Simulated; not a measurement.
An input:

```yaml
crystal:
  lattice:
    - [-4.2148289985, 3.9179147342, 1.7586441967]
    - [3.9179147342, -4.2148289985, 1.7586441967]
    - [2.7523321363, 2.7523321363, -2.3024432155]
  atoms:
    - { symbol: Pb, position: [0.9903484857, 0.0096515143, 0.0] }
    - { symbol: Pb, position: [0.7596515143, 0.2403484857, 0.5] }
hamiltonian:
  xc: revpbe
  pseudopotentials:
    kind: paw
    paw:
      Pb: "pseudopotentials/Pb.paw"
basis:
  ecutwfc: 420
  fft_grid_basis: typed
kpoints:
  mp_grid: { grid: [13, 13, 10], shift: [0, 0, 0] }
magnetization:
  spin_polarized: false
scf:
  occupations: { method: fermi_dirac, width: 0.1 }
  lower_state_search: "off"
output:
  stress: true
  write_density: true
  write_potential: true
  elf: true
  volumetric_format: npy
```

and its output:

```
Engine: dft, aarch64-unknown-linux-gnu
Pseudopotentials: kind: paw
Pseudopotential: Pb, paw, valence charge 14, recommended cutoff 420 eV (normal) 
Functional definition: revPBE
  parameter kappa = 1.245
  parameter beta = 0.06672455060314922
  exchange = pbe_x(kappa = kappa, mu = beta*pi^2/3)
  correlation = pbe_c(beta = beta)
Crystal: 2 atoms, lattice volume = 73.171 Å³
Basis set: ecut = 420 eV, 1437 PW (Γ)
Bands: 18, of which v1, the nominal top of the filled ones, is band 14 counted from 1 (13 counted from 0)
Symmetry: 4 space group operations
Space group: C2/c (ITA 15), of the structure as read, at distance tolerance 4.2e-5 Å
k-points: 462 of 1690
Non-local potential: Pb, projectors of the file, l = 0: 2, l = 1: 2, l = 2: 2, l = 3: 2
PAW form: soft (Blöchl's): semilocal exchange-correlation on the pseudo side does not see the compensation charge
PAW frozen core: Pb, regenerated for the run's functional, and the local potential with it (the file was generated under x = pbe(κ = 0.804, μ = 0.2195149727645171), c = pbe(β = 0.06672455060314922))
PAW one-centre angular grid: Pb, 590 points (default); XC on 64 Gauss nodes
Initial density: superposition of atomic densities (neutral atoms: chi_scale 0, normalization atom), corrected by the library's trained network
Initial wavefunctions: pseudopotential atomic-orbital guess
Functional: x = revpbe(κ = 1.245, μ = 0.2195149727645171), c = pbe(β = 0.06672455060314922)
SCF iter   1: F=—  HF=-23834.424019 eV  |F-HF|=—  |Δ(HF+E_count)|=         —  Δρ=1.59e-3  dr2=1.75e-3  ethr=1.77e-3  ⟨swp⟩=6.0  Hψ=39242  notcnv=0
SCF iter   2: F=—  HF=-23834.421995 eV  |F-HF|=—  |Δ(HF+E_count)|=   2.02e-3  Δρ=5.05e-4  dr2=2.08e-4  ethr=6.24e-6  ⟨swp⟩=2.2  Hψ=18046  notcnv=0
SCF iter   3: F=—  HF=-23834.422024 eV  |F-HF|=—  |Δ(HF+E_count)|=   2.93e-5  Δρ=2.12e-4  dr2=4.02e-5  ethr=7.42e-7  ⟨swp⟩=2.9  Hψ=14971  notcnv=0
SCF iter   4: F=—  HF=-23834.422045 eV  |F-HF|=—  |Δ(HF+E_count)|=   2.14e-5  Δρ=8.60e-5  dr2=3.51e-6  ethr=1.44e-7  ⟨swp⟩=2.0  Hψ=14844  notcnv=0
iter 5 did not close the SCF: its close was put off for the readings that it lacked (scf_convergence_deferred on its scf_iter line)
SCF iter   5: F=-23834.422044 eV  HF=-23834.422044 eV  |F-HF|=6.31e-8  |Δ(HF+E_count)|=   8.30e-7  Δρ=9.95e-6  dr2=7.33e-8  ethr=1.26e-8  ⟨swp⟩=2.0  Hψ=13879  notcnv=0
SCF iter   6: F=-23834.422044 eV  HF=-23834.422044 eV  |F-HF|=6.55e-11  |Δ(HF+E_count)|=   7.00e-8  Δρ=4.56e-6  dr2=1.48e-8  ethr=2.62e-10  ⟨swp⟩=6.8  Hψ=54669  notcnv=0
SCF 1 converged in 6 iterations: F = -23834.422044 eV  dr2 = 1.48e-8
SCF converged after 6 iterations
Free energy (F): -23834.422044 eV
Harris-Foulkes:  -23834.422044 eV  (|F-HF|=6.55e-11)
Internal energy: -23834.377914 eV  (E = F + TS)
E sigma→0 (E₀):  -23834.399979 eV
Entropy (-TS):   -0.044131 eV (-22.065 meV/atom)
Fermi energy:    8.467000 eV
--- Per-component energies (eV) ---
  E_band       = -140.546690
  E_kinetic    = 574.124392
  E_local      = -2312.353276  (includes V_loc(G=0)·N_el)
  E_nonlocal   = 698.738071
  E_hartree    = 914.976360
  E_xc         = -440.174159
  E_vxc        = -261.956005  (∫ρ·V_xc dr)
  E_paw        = -20832.610093  (= ΣΔE_a)
  E_vpaw       = -669.049560  (= ΣTr[D̂ρ^β])
  E_aug_tail   = 0.000100  (compensation charges beyond the density's cutoff)
  E_ewald      = -2437.189985
  E_core_change = 0.110676  (= ΣΔE_core)
  E_smearing   = -0.044131  (= −TS)
  E_closure    = 0.000000  (closes the sum)
  Σ components = -23834.422044   (vs F -23834.422044, Δ=0.00e0)
--- Stress (GPa, compression-positive) ---
       -2.377601       0.049134      -0.152216
        0.049134      -2.377601      -0.152216
       -0.152216      -0.152216      -1.871949
  P = ⅓ Tr σ = -2.2091 GPa (-22.091 kbar)
--- Band table (eV; the first three rows and the last of 462) ---
  k-point 0: bands = ["-8.6492", "-8.6215", "-8.5818", "-8.5614", "-8.5262", "-8.4613", "-8.4347", "-8.4249", "-8.4231", "-8.3536", "-2.2275", "0.9775", "5.3685", "10.8664", "12.8808", "13.4532", "13.9461", "14.4506"]
  k-point 1: bands = ["-8.6390", "-8.6197", "-8.5811", "-8.5575", "-8.5169", "-8.4635", "-8.4414", "-8.4229", "-8.4198", "-8.3631", "-2.1157", "1.0187", "5.5080", "9.8491", "12.8253", "12.9960", "13.6783", "14.1005"]
  k-point 2: bands = ["-8.6218", "-8.6175", "-8.5770", "-8.5400", "-8.4920", "-8.4679", "-8.4523", "-8.4218", "-8.4173", "-8.3837", "-1.7837", "1.1070", "5.9208", "8.2637", "11.1852", "12.5802", "13.3115", "13.5371"]
  k-point 461: bands = ["-8.6306", "-8.6306", "-8.5589", "-8.5589", "-8.4652", "-8.4652", "-8.4298", "-8.4298", "-8.3680", "-8.3680", "0.4209", "0.4209", "5.1411", "5.1411", "12.1598", "12.1598", "13.2948", "13.2948"]
```

Launched by

```sh
dft run input.yaml --threads 2 --pin off --max-ram 5120MiB --backend cpu --events-out ev --progress --plain --runs-dir out
```

On 2 threads of Arm Neoverse V2 (shared host) this took about 18 s of wall time and 35 s of CPU time.
